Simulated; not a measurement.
# Run, K2CuAu2Se2

Input file of the program:

```yaml
crystal:
  lattice:
    - [3.317995, 4.287291, -0.027223]
    - [3.282182, -4.258603, 0.045641]
    - [-0.018923, 0.059966, -6.944619]
  atoms:
    - { symbol: K, position: [0.369638, 0.626577, 0.763309], spin: 0.0 }
    - { symbol: K, position: [0.617289, 0.33496, 0.28736], spin: 0.0 }
    - { symbol: Se, position: [0.793243, 0.203099, 0.734365], spin: 0.0 }
    - { symbol: Se, position: [0.211728, 0.789951, 0.249511], spin: 0.0 }
    - { symbol: Au, position: [0.005253, 0.025135, 0.00643], spin: 0.0 }
    - { symbol: Au, position: [0.037349, 0.028203, 0.496033], spin: 0.0 }
    - { symbol: Cu, position: [0.849506, 0.65667, 0.913435], spin: 1.0 }
kpoints:
  mp_grid: { grid: [4, 4, 3], shift: [0.5, 0.5, 0.5] }
magnetization:
  spin_polarized: true
scf:
  occupations: { method: gaussian, width: 0.0437 }
  lower_state_search: "off"
  max_iter: 200
hamiltonian:
  pseudopotentials: { kind: paw }
  xc: r2scan
  hubbard:
    projectors: all-electron-ortho-atomic
    sites: [{ species: Cu, l: d, u_eff: 1.02 }]
basis:
  ecutwfc: 500
  fft_grid_basis: typed
output:
  forces: true
  stress: true
  eigenvalues: true
  bader: true
  populations: true
  elf: true
  write_potential: true
  volumetric_format: npy
  dos:
    e_range: [-12, 8]
    de: 0.05
    projected: { site_lists: { Au: [Au], Cu: [Cu], K: [K], Se: [Se] } }
checkpoint:
  read: saved_state
```

The saved state is an earlier solution for the same cell, perhaps on another mesh. The state carries no moments; the state need not be the lowest.

Parts of the output:

```
Magnetization: 0.0000 μB (53.5000 up, 53.5000 down)
Absolute magnetization: 0.0001 μB (∫|ρ↑−ρ↓|, with the PAW one-centre terms)
Spin contamination: 0.0000 ħ² per cell (⟨S²⟩ above its minimum at these occupations)
Per-site moments (μB) at R_I (Å): [(1.166e-6, 1.1460), (8.308e-7, 1.3186), (9.229e-7, 1.0026), (3.073e-6, 1.0080), (1.342e-6, 0.8431), (1.128e-6, 1.0026), (3.851e-8, 0.8431)]
Free energy (F): -47000.4214 eV
Harris-Foulkes:  -47000.4214 eV  (|F-HF|=2.26e-10)
Internal energy: -47000.4190 eV  (E = F + TS)
E sigma→0 (E₀):  -47000.4202 eV
Entropy (-TS):   -0.0023 eV (-0.331 meV/atom)
Fermi energy:    8.6037 eV
--- Per-component energies (eV) ---
  E_band       = -2462.9867
  E_kinetic    = 2262.5561
  E_local      = -19763.1719  (includes V_loc(G=0)·N_el)
  E_nonlocal   = -605.9310
  E_hartree    = 8893.3751
  E_xc         = -982.8668
  E_vxc        = -1322.0913  (∫ρ·V_xc dr)
  E_hubbard    = 0.0524  (on-site DFT+U / exact-exchange correction)
  E_vhub       = -4.9416  (the Hubbard potential's part of the band-sum identity)
  E_paw        = -26578.4463  (= ΣΔE_a)
  E_vpaw       = -901.2161  (= ΣTr[D̂ρ^β])
  E_aug_tail   = 0.0012  (compensation charges beyond the density's cutoff)
  E_vtau       = 85.0584  (kinetic-family band-sum trace: ∫τ·v_τ [+ j·A + Jᵃ·Aᵃ] dr)
  E_ewald      = -10221.4121
  E_core_change = -4.5757  (= ΣΔE_core)
  E_smearing   = -0.0023  (= −TS)
--- Forces (eV/Å), atoms counted from 1 ---
  atom   1  K     -0.2271    -0.4564     0.3668
  atom   2  K      0.2662    -0.0150     0.0043
  atom   3  Se     0.6943    -0.5958    -1.1307
  atom   4  Se     0.0728    -0.1781     0.2443
  atom   5  Au     5.9681    -3.0449    -2.3126
  atom   6  Au    -0.2691     0.2235     0.1262
  atom   7  Cu    -6.5053     4.0667     2.7019
--- Stress (GPa, compression-positive) ---
        9.4179      -3.3443      -2.8750
       -3.3443       2.7842       2.2988
       -2.8750       2.2988       0.7839
  P = ⅓ Tr σ = 4.3287 GPa (43.287 kbar)
```

Absolute energies hang on the potentials; compare differences alone.

Origin: a cell with a point defect, so it need not be a known compound. Caveats: the k mesh is coarse if the cell is a metal; atoms or cell far from equilibrium.

Run time: the run behind this (7 atoms in its input) needed 3.5 min on one thread (processor not recorded). The program was a development build.
